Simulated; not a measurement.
**Polymorphs of CaZr2N3**

Computed with an electronic-structure code, DFT PBE, scalar-relativistic, plane waves, PAW. All cells share a 420 eV cutoff and Γ-centred k meshes spaced at most about 0.3 Å⁻¹ (about 0.25 or finer for metals, 2π included). Spin is collinear in cells that carry moments; the others ran without spin or lost their moments.

Energies over the elements count from the elements' standard structures at the same level (N₂ as a molecule), with no fitted energy shifts.

All energies are static (0 K, no zero-point motion). Larger cells and other orderings weren't all tried, so the list isn't exhaustive. A magnetic state wasn't ruled out in cells without spin, among them Cmmm, P6/mmm, R-3m, P4mm. The magnetic state reached may not be the lowest.

Invented guesses were relaxed alike, and ends that match in structure, energy and magnetic state were merged. ΔE counts from the first row. Coordination counts N atoms around Ca and Zr (those within 1.25 times the shortest such distance or 1.15 times the sum of covalent radii; a plus sign parts nearer from farther groups; the shortest distance is added where it is long for a bond; a slash parts the counts of unlike sites). The ends were matched against large subsets of the Crystallography Open Database and the Materials Project, so a missing match doesn't prove that a structure is unreported.

| # | reached from | type and space group | atoms | Å³/atom | coordination | ΔE (meV/atom) | gap on mesh (eV) | moments | in databases |
| --- | --- | --- | --- | --- | --- | --- | --- | --- | --- |
| 1 | Li2BiO3 type (Cmmm) | Cmmm (No. 65) | 6 | 14.2 | Ca 6, Zr 1+4 | 0 | 0.00 | none | no match |
| 2 | SmAl3Pd2 type (P6/mmm) | P6/mmm (No. 191) | 6 | 14.3 | Ca 12 from 3.2 Å, Zr 6 | 239 | 0.00 | none | no match |
| 3 | Ce2AlFe3 type (R-3m) | R-3m (No. 166) | 6 | 18.1 | Ca 6, Zr 3 | 679 | 0.00 | none | no match |
| 4 | random cell | P4mm (No. 99) | 6 | 16.6 | Ca 6, Zr 1+3 | 827 | 0.00 | none | no match |
| 5 | random cell | P4/mmm (No. 123) | 6 | 17.8 | Ca 4+8 from 3.0 Å, Zr 4 | 986 | 0.00 | parallel, 0.5 μB | no match |
| 6 | random cell | P4/mmm (No. 123) | 6 | 17.0 | Ca 2, Zr 4/8+8 from 3.4 Å | 2580 | 0.00 | parallel, 0.6 μB, with smaller opposite ones on N | no match |

The lowest: Space group Cmmm (No. 65), orthorhombic, a = 4.605 Å, b = 10.642 Å, c = 3.480 Å. Ca is surrounded by 6 N at 2.30–2.42 Å and 8 Zr at 3.29 Å; Zr is surrounded by 1 N at 2.05 Å, 4 N at 2.30–2.35 Å, 3 Zr at 3.15–3.17 Å and 4 Ca at 3.29 Å; around N on a site of symmetry m2m lie 1 Zr at 2.05 Å, 2 Zr at 2.30 Å and 2 Ca at 2.42 Å; N on a site of symmetry mmm is surrounded by 2 Ca at 2.30 Å and 4 Zr at 2.35 Å. Its energy over the elements is −1.31 eV/atom. Whether it is stable depends on the other phases of the system, which aren't compared here. An observed structure of this formula, if there is one, may be missing.

```cif
data_structure
_symmetry_space_group_name_H-M 'P 1'
_symmetry_Int_Tables_number 1
_cell_length_a 5.7977
_cell_length_b 5.7977
_cell_length_c 3.4798
_cell_angle_alpha 90.000
_cell_angle_beta 90.000
_cell_angle_gamma 133.202
_cell_volume 85.26
loop_
_atom_site_label
_atom_site_type_symbol
_atom_site_fract_x
_atom_site_fract_y
_atom_site_fract_z
_atom_site_occupancy
Ca1 Ca 0.00000 0.00000 0.00000 1
Zr1 Zr 0.64888 0.35112 0.50000 1
Zr2 Zr 0.35112 0.64888 0.50000 1
N1 N 0.15871 0.84129 0.50000 1
N2 N 0.84129 0.15871 0.50000 1
N3 N 0.50000 0.50000 0.00000 1
```

The second: Space group P6/mmm (No. 191), hexagonal, a = 5.778 Å, c = 2.974 Å. Ca has 2 Ca at 2.97 Å, 12 N at 3.25 Å and 6 Zr at 3.34 Å; Zr has 6 N at 2.23 Å, 2 Zr at 2.97 Å, 3 Zr at 3.34 Å and 3 Ca at 3.34 Å; N is surrounded by 4 Zr at 2.23 Å, 6 N at 2.89–2.97 Å and 4 Ca at 3.25 Å. Counting N atoms around Ca and Zr, the first has Ca 6, Zr 1+4 and the second has Ca 12 from 3.2 Å, Zr 6. Cells relaxed within their symmetry can be saddle points.

```
Ca Zr N
1.0
     5.77847    0.00000    0.00000
    -2.88923    5.00430    0.00000
     0.00000    0.00000    2.97444
Ca Zr N
1 2 3
Cartesian
  0.0000 0.0000 0.0000
  0.0000 3.3362 0.0000
  2.8892 1.6681 0.0000
  2.8892 0.0000 1.4872
  1.4446 2.5022 1.4872
  -1.4446 2.5022 1.4872
```

Some candidate types were left out of the draw beforehand, so a known form may be missing.
